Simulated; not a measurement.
input.yaml

```yaml
crystal:
  lattice:
    - [2.3654961991, 0.0, 0.0]
    - [0.0, 2.3654961991, 0.0]
    - [0.0, 0.0, 2.3654961991]
  atoms:
    - { symbol: Co, position: [0.0, 0.0, 0.0], spin: 1.931 }
hamiltonian:
  xc: rpbe
  pseudopotentials:
    kind: paw
    paw:
      Co: "pseudopotentials/Co.paw"
basis:
  ecutwfc: 420
  fft_grid_basis: typed
kpoints:
  mp_grid: { grid: [22, 22, 22], shift: [0, 0, 0] }
magnetization:
  spin_polarized: true
scf:
  occupations: { method: fermi_dirac, width: 0.05 }
```

Terminal output

```
Engine: dft, aarch64-unknown-linux-gnu
Pseudopotentials: kind: paw
Pseudopotential: Co, paw, valence charge 17, recommended cutoff 420 eV (normal) 
Functional definition: RPBE
  parameter kappa = 0.804
  parameter beta = 0.06672455060314922
  exchange = rpbe_x(kappa = kappa, mu = beta*pi^2/3)
  correlation = pbe_c(beta = beta)
Crystal: 1 atoms, lattice volume = 13.236 Å³
Basis set: ecut = 420 eV, 251 PW (Γ)
Bands: 14, of which v1, the nominal top of the filled ones, is band 9 counted from 1 (8 counted from 0)
Symmetry: 48 space group operations
Space group: Pm-3m (ITA 221), of the structure as read, at distance tolerance 2.4e-5 Å
Magnetic group: BNS 221.92 (UNI 1594), of the structure as read, at distance tolerance 2.4e-5 Å
k-points: 364 of 10648
Non-local potential: Co, projectors of the file, l = 0: 3, l = 1: 2, l = 2: 3, l = 3: 1
PAW form: soft (Blöchl's): semilocal exchange-correlation on the pseudo side does not see the compensation charge
PAW frozen core: Co, regenerated for the run's functional, and the local potential with it (the file was generated under x = pbe(κ = 0.804, μ = 0.2195149727645171), c = pbe(β = 0.06672455060314922))
PAW one-centre angular grid: Co, 590 points (default); XC on 64 Gauss nodes
Initial density: superposition of atomic densities (chi_scale 0.1, normalization cell)
Starting moments: Σ|m| = 1.931 μB on 1 of 1 site
Initial wavefunctions: pseudopotential atomic-orbital guess
Functional: x = rpbe, c = pbe(β = 0.06672455060314922)
iter 1 solved again at ethr=2.21e-3 eV; its pass at ethr=3.10e-3 eV (dr2=3.75e-1 eV) is discarded
SCF iter   1: F=—  HF=-5129.683037 eV  |F-HF|=—  |Δ(HF+E_count)|=         —  Δρ=9.49e-2 (↑2.43e-2 ↓9.49e-2)  dr2=3.75e-1  dr2_m=4.21e-1  M=2.104 μB ∫|m|=2.144 μB  β_m=0.30  ethr=2.21e-3  ⟨swp⟩=1.0  Hψ=67000  notcnv=0
Mixer restart at iter 1: flushing history
SCF iter   2: F=—  HF=-5129.676035 eV  |F-HF|=—  |Δ(HF+E_count)|=   7.00e-3  Δρ=4.35e-2 (↑3.75e-2 ↓4.35e-2)  dr2=1.22e-2  dr2_m=1.89e-1  M=2.057 μB ∫|m|=2.107 μB  β_m=0.45  ethr=2.21e-3  ⟨swp⟩=2.4  Hψ=15604  notcnv=0
SCF iter   3: F=—  HF=-5130.115540 eV  |F-HF|=—  |Δ(HF+E_count)|=   4.40e-1  Δρ=2.07e-2 (↑6.96e-3 ↓2.07e-2)  dr2=1.07e-2  dr2_m=2.20e-2  M=2.006 μB ∫|m|=2.073 μB  β_m=0.49  ethr=7.18e-5  ⟨swp⟩=2.4  Hψ=23957  notcnv=0
SCF iter   4: F=—  HF=-5130.265885 eV  |F-HF|=—  |Δ(HF+E_count)|=   1.50e-1  Δρ=1.04e-2 (↑5.51e-3 ↓1.04e-2)  dr2=1.99e-2  dr2_m=1.49e-3  M=1.952 μB ∫|m|=2.034 μB  β_m=0.75  ethr=6.29e-5  ⟨swp⟩=2.4  Hψ=20084  notcnv=0  defer=228
SCF iter   5: F=—  HF=-5130.299185 eV  |F-HF|=—  |Δ(HF+E_count)|=   3.33e-2  Δρ=2.47e-3 (↑2.13e-3 ↓2.47e-3)  dr2=1.60e-3  dr2_m=6.60e-5  M=1.926 μB ∫|m|=2.016 μB  β_m=0.79  ethr=6.29e-5  ⟨swp⟩=2.1  Hψ=17421  notcnv=0  defer=243
SCF iter   6: F=—  HF=-5130.302110 eV  |F-HF|=—  |Δ(HF+E_count)|=   2.93e-3  Δρ=6.10e-4 (↑4.62e-4 ↓6.10e-4)  dr2=8.89e-5  dr2_m=9.26e-6  M=1.917 μB ∫|m|=2.012 μB  β_m=0.90  ethr=9.42e-6  ⟨swp⟩=2.2  Hψ=19856  notcnv=0  defer=255
SCF iter   7: F=—  HF=-5130.302292 eV  |F-HF|=—  |Δ(HF+E_count)|=   1.82e-4  Δρ=1.13e-4 (↑8.38e-5 ↓1.13e-4)  dr2=2.16e-6  dr2_m=1.71e-7  M=1.914 μB ∫|m|=2.010 μB  β_m=0.95  ethr=5.23e-7  ⟨swp⟩=2.1  Hψ=14219  notcnv=0  defer=258
SCF iter   8: F=—  HF=-5130.302293 eV  |F-HF|=—  |Δ(HF+E_count)|=   8.04e-7  Δρ=1.86e-5 (↑1.69e-5 ↓1.86e-5)  dr2=1.05e-7  dr2_m=8.54e-9  M=1.914 μB ∫|m|=2.010 μB  β_m=0.97  ethr=1.27e-8  ⟨swp⟩=2.1  Hψ=15712  notcnv=0  defer=258
SCF iter   9: F=—  HF=-5130.302293 eV  |F-HF|=—  |Δ(HF+E_count)|=   4.92e-8  Δρ=2.51e-6 (↑4.71e-7 ↓2.51e-6)  dr2=3.40e-10  dr2_m=1.87e-10  M=1.914 μB ∫|m|=2.010 μB  β_m=0.99  ethr=6.20e-10  ⟨swp⟩=2.2  Hψ=13701  notcnv=0  defer=258
SCF iter  10: F=-5130.302293 eV  HF=-5130.302293 eV  |F-HF|=1.82e-12  |Δ(HF+E_count)|=  3.09e-10  Δρ=1.99e-7 (↑1.99e-7 ↓1.38e-7)  dr2=1.48e-12  dr2_m=7.81e-13  M=1.914 μB ∫|m|=2.010 μB  ethr=2.00e-12  ⟨swp⟩=1.1  Hψ=29633  notcnv=0
SCF 1 converged in 10 iterations: F = -5130.302293 eV  dr2 = 1.48e-12
SCF converged after 10 iterations
Magnetization: 1.9140 μB (9.4570 up, 7.5430 down)
Absolute magnetization: 2.0104 μB (∫|ρ↑−ρ↓|, with the PAW one-centre terms)
Spin contamination: 0.0273 ħ² per cell (⟨S²⟩ above its minimum at these occupations)
Per-site moments (μB) at R_I (Å): [(1.9435155385770775, 0.97576718212875)]
Free energy (F): -5130.302293 eV
Harris-Foulkes:  -5130.302293 eV  (|F-HF|=1.82e-12)
Internal energy: -5130.290531 eV  (E = F + TS)
E sigma→0 (E₀):  -5130.296412 eV
Entropy (-TS):   -0.011761 eV (-11.761 meV/atom)
Fermi energy:    15.064333 eV
--- Per-component energies (eV) ---
  E_band       = -308.667986
  E_kinetic    = 451.576458
  E_local      = -3204.139375  (includes V_loc(G=0)·N_el)
  E_nonlocal   = 457.235835
  E_hartree    = 1341.270720
  E_xc         = -157.659537
  E_vxc        = -202.976727  (∫ρ·V_xc dr)
  E_paw        = -1522.771570  (= ΣΔE_a)
  E_vpaw       = -492.905704  (= ΣTr[D̂ρ^β])
  E_aug_tail   = 0.000066  (compensation charges beyond the density's cutoff)
  E_ewald      = -2495.756809
  E_core_change = -0.046320  (= ΣΔE_core)
  E_smearing   = -0.011761  (= −TS)
  E_closure    = -0.000000  (closes the sum)
  Σ components = -5130.302293   (vs F -5130.302293, Δ=0.00e0)
```

The run behind this took 4.6 s of wall time on 2 threads (processor not recorded). The program was a development build.
